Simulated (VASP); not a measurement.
# WS₂: layer in an electric field

WS₂, sheet, 3 atoms in the cell. R2SCAN; PAW potentials S, W_sv (PBE set).

Crystal: single layer, 2H (trigonal prismatic); Vacuum (Å): 10; k-point spacing in the plane (1/Å): 0.25; In-plane mesh in multiples of three: yes; Starting cell: layer relaxed first with the same functional; Layers: 1; Field step (eV/Å): 0.1.

## Input

INCAR.step1:
```
ALGO     = Normal         # electronic algorithm
AMIN     = 0.01         
DIPOL    = 0.5 0.5 0.5  
EDIFF    = 1E-7           # SCF threshold, eV
EFIELD   = -0.4         
ENCUT    = 340            # plane-wave cutoff, eV
IDIPOL   = 3            
ISMEAR   = 0              # smearing method
KPAR     = 4            
LASPH    = True           # aspherical terms in the spheres
LCHARG   = False          # write CHGCAR
LDIPOL   = True         
LMIXTAU  = True         
LREAL    = False          # projectors in reciprocal space
LWAVE    = False          # write WAVECAR
METAGGA  = R2SCAN         # meta-GGA
NELM     = 150            # most SCF steps
PREC     = Accurate       # precision mode
SIGMA    = 0.02           # smearing width, eV
```

INCAR.step2, as INCAR.step1 but for:
```
- EFIELD = -0.4
+ EFIELD = -0.2
```

INCAR.step3 changes the same tag again: EFIELD = -0.1.

INCAR.step4, as INCAR.step3 but for:
```
- EFIELD = -0.1
```

INCAR.step5 to INCAR.step7 change the same tag again: EFIELD = 0.1, 0.2, 0.4.

KPOINTS:
```
Automatic mesh
0
Gamma
  12 12 1
  0 0 0
```

POSCAR:
```
WS2
1.0
    3.1834217393      0.0000000000      0.0000000000
   -1.5917108696      2.7569240972      0.0000000000
    0.0000000000      0.0000000000     13.1191882061
S W
2 1
Direct
    0.0000000000      0.0000000000      0.3811211427
    1.0000000000      1.0000000000      0.6188788573
    0.6666666667      0.3333333333      0.4999970750
```

Commands (each step's output is kept before the next begins):
```
cat potpaw_PBE.64/S/POTCAR potpaw_PBE.64/W_sv/POTCAR > POTCAR
cp INCAR.step1 INCAR
mpirun -np 4 vasp_std > vasp.out
rm WAVECAR CHG
cp INCAR.step2 INCAR
mpirun -np 4 vasp_std > vasp.out
rm WAVECAR CHG
cp INCAR.step3 INCAR
mpirun -np 4 vasp_std > vasp.out
rm WAVECAR CHG
cp INCAR.step4 INCAR
mpirun -np 4 vasp_std > vasp.out
rm WAVECAR CHG
cp INCAR.step5 INCAR
mpirun -np 4 vasp_std > vasp.out
rm WAVECAR CHG
cp INCAR.step6 INCAR
mpirun -np 4 vasp_std > vasp.out
rm WAVECAR CHG
cp INCAR.step7 INCAR
mpirun -np 4 vasp_std > vasp.out
```

## Result

- Polarisability along the normal (Å³ per cell): 3.51
- 4 pi alpha over area (Å): 5.03

Field series:

| EFIELD (eV/Å) | dipole along z (e Å, as printed) | gap on the mesh (eV) |
|---|---|---|
| -0.400 | -0.0975 | 1.899 |
| -0.200 | -0.0488 | 1.899 |
| -0.100 | -0.0244 | 1.899 |
| 0.000 | -0.0005 | 1.900 |
| 0.100 | 0.0244 | 1.899 |
| 0.200 | 0.0488 | 1.899 |
| 0.400 | 0.0975 | 1.899 |

Limits: In strong fields electrons can gather in the vacuum; the last points may hold such a state; the ions are held, so this is the electronic part of the response.

VASP 6.6.1 took 447 s on 4 cores (Intel Xeon Platinum 8259CL @ 2.50GHz (Skylake/Cascade Lake)), a shared host.
